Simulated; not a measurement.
Level of theory: DFT PBE, scalar-relativistic, plane waves, PAW. Settings: cutoff 420 eV, Γ-centred meshes spaced at most about 0.3 Å⁻¹, and about 0.25 Å⁻¹ or finer for metals (2π included), Gaussian smearing. No spin polarisation.

All energies are static (0 K, no zero-point motion).

Two relaxed structures of Al₃Ru₂N:

A.

```cif
data_structure
_symmetry_space_group_name_H-M 'R-3m:H'
_symmetry_Int_Tables_number 166
_cell_length_a 5.2601
_cell_length_b 5.2601
_cell_length_c 9.6747
_cell_angle_alpha 90.000
_cell_angle_beta 90.000
_cell_angle_gamma 120.000
_cell_volume 231.82
loop_
_atom_site_label
_atom_site_type_symbol
_atom_site_symmetry_multiplicity
_atom_site_Wyckoff_symbol
_atom_site_fract_x
_atom_site_fract_y
_atom_site_fract_z
_atom_site_occupancy
Al1 Al 9 e 0.00000 0.50000 0.00000 1
Ru1 Ru 6 c 0.33333 0.66667 0.79868 1
N1 N 3 b 0.33333 0.66667 0.16667 1
```

B.

```cif
data_structure
_symmetry_space_group_name_H-M 'Cmmm'
_symmetry_Int_Tables_number 65
_cell_length_a 4.7909
_cell_length_b 9.7998
_cell_length_c 4.4217
_cell_angle_alpha 90.000
_cell_angle_beta 90.000
_cell_angle_gamma 90.000
_cell_volume 207.60
loop_
_atom_site_label
_atom_site_type_symbol
_atom_site_symmetry_multiplicity
_atom_site_Wyckoff_symbol
_atom_site_fract_x
_atom_site_fract_y
_atom_site_fract_z
_atom_site_occupancy
Al1 Al 4 i 0.50000 0.17810 0.00000 1
Al2 Al 2 d 0.00000 0.00000 0.50000 1
Ru1 Ru 4 f 0.25000 0.25000 0.50000 1
N1 N 2 b 0.50000 0.00000 0.00000 1
```

Question: Which form is favoured at zero pressure, and by what margin per atom?

Answer: A is lower, by 230 meV/atom. A has space group R-3m (No. 166), 12.9 Å³/atom and no gap on its mesh; B has space group Cmmm (No. 65), 17.3 Å³/atom and no gap. Counting Al or Ru atoms around N (for each partner element, those within 1.25 times its shortest distance or 1.15 times the sum of covalent radii, where it is the nearest in units of that sum or under 1.3), A has N 6 and B has N 2. The denser one is the lower, and pressure would at first widen the difference. Even the lower one lies +0.05 eV/atom against the reference forms of the elements (uncorrected), a margin that errors in the energy of the gaseous reference can exceed. Both come from invented guesses.

Cells relaxed within their symmetry can be saddle points.
